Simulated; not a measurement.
Theory: DFT PBE, scalar-relativistic, plane waves, PAW. All cells share a 420 eV cutoff and Γ-centred k meshes spaced at most about 0.3 Å⁻¹ (about 0.25 or finer for metals, 2π included). Spin is collinear in cells that carry moments; the others ran without spin or lost their moments.

Temperature and zero-point effects are left out.

Problem. Order these relaxed structures of MgTi3O4 by energy, lowest first, with the energy over the lowest of them.
A. (opposed, unequal moments (Ti +0.4, Ti -0.6 μB)) Space group I4/mmm (No. 139), tetragonal, a = 4.295 Å, c = 8.566 Å. Mg has 2 O at 2.02 Å, 4 O at 2.15 Å and 12 Ti at 3.03–3.04 Å; Ti on a site of symmetry -4m2 is surrounded by 6 O at 2.14–2.15 Å, 4 Mg at 3.03 Å and 8 Ti at 3.03–3.04 Å; Ti on a site of symmetry 4/mmm is surrounded by 6 O at 2.15–2.26 Å, 8 Ti at 3.03 Å and 4 Mg at 3.04 Å; around O on a site of symmetry mmm lie 4 Ti at 2.14–2.15 Å and 2 Mg at 2.15 Å; 1 more site not described.
B. (no moments) Space group P4/mmm (No. 123), tetragonal, a = 3.007 Å, c = 8.685 Å. Around Mg lie 6 O at 2.08–2.13 Å, 4 Mg at 3.01 Å and 8 Ti at 3.13 Å; around Ti on a site of symmetry 4/mmm lie 4 O at 2.13 Å and 2 O at 2.27 Å; Ti on a site of symmetry 4mm has 5 O at 2.05–2.14 Å, 1 O at 2.29 Å, 8 Ti at 2.95–3.01 Å and 4 Mg at 3.13 Å; O on a site of symmetry 4/mmm has 6 Ti at 2.05–2.13 Å; 2 more sites not described.

Solution. B (0 meV/atom), A (57 meV/atom). Counting O atoms around Mg and Ti (those within 1.25 times the shortest such distance or 1.15 times the sum of covalent radii): B has Mg 6, Ti 6; A has Mg 6, Ti 6. Both come from invented guesses.

In such compounds of Ti a zero gap at this level may well be an artefact, since no Hubbard U is applied. A magnetic state wasn't ruled out in cells without spin, among them P4/mmm. Another magnetic order may lie lower. Cells relaxed within their symmetry can be saddle points. Some candidate types were left out of the draw beforehand, so a known form may be missing.
